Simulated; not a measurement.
Method: DFT PBE, scalar-relativistic, plane waves, PAW. All cells share a 420 eV cutoff and Γ-centred k meshes spaced at most about 0.3 Å⁻¹ (about 0.25 or finer for metals, 2π included). Spin is collinear in cells that carry moments; the others ran without spin or lost their moments.

All energies are static (0 K, no zero-point motion).

Two forms of VMoS4 were relaxed alike.

A. (no moments)

```xyz
6
Lattice="3.1770 0.0000 0.0000 -1.5885 2.7513 0.0000 0.0000 0.0000 14.8993" Properties=species:S:1:pos:R:3 pbc="T T T"
V     0.0000    0.0000    7.4496
Mo    0.0000    0.0000    0.0000
S     0.0000    1.8342    1.5649
S     0.0000    1.8342    8.9297
S     0.0000    1.8342    5.9696
S     0.0000    1.8342   13.3344
```

B. (parallel moments up to 0.8 μB)

```xyz
6
Lattice="3.1835 0.0000 0.0000 -1.5918 2.7570 0.0000 0.0000 0.0000 14.0830" Properties=species:S:1:pos:R:3 pbc="T T T"
V     1.5918    0.9190    0.0000
Mo    0.0000    1.8380    7.0415
S     1.5918    0.9190    5.4790
S     0.0000    1.8380    1.4877
S     1.5918    0.9190    8.6040
S     0.0000    1.8380   12.5953
```

Problem. Which would you expect to be lower, and how large is the difference?

Solution. B is lower, by 8 meV/atom. A has space group P-6m2 (No. 187), 21.7 Å³/atom and no gap on its mesh; B has V and Mo ordered on 2H molybdenite sites, space group P-6m2 (No. 187), 20.6 Å³/atom and no gap. Counting S atoms around Mo and V (those within 1.25 times the shortest such distance or 1.15 times the sum of covalent radii, 1.27 where that leaves under three), A and B both have V 6, Mo 6. Their magnetic states differ too, which can make part of the margin. Both come from invented guesses.

The k mesh leaves some 4 meV/atom of noise in the energy of each metallic cell. Weakly bound directions are ill-defined at this level, which has no dispersion term (P-6m2 at 21.7 Å³/atom, P-6m2 at 20.6 Å³/atom), and this can change margins and order among such cells. In P-6m2 at 21.7 Å³/atom an odd number of electrons in the primitive cell allows no gap without spin; a larger cell or a magnetic state could open one. No Hubbard U is applied to the 3d shell of V. The magnetic state reached may not be the lowest. Cells relaxed within their symmetry can be saddle points. Some types were kept out of the candidates beforehand, so the set may lack a known form.
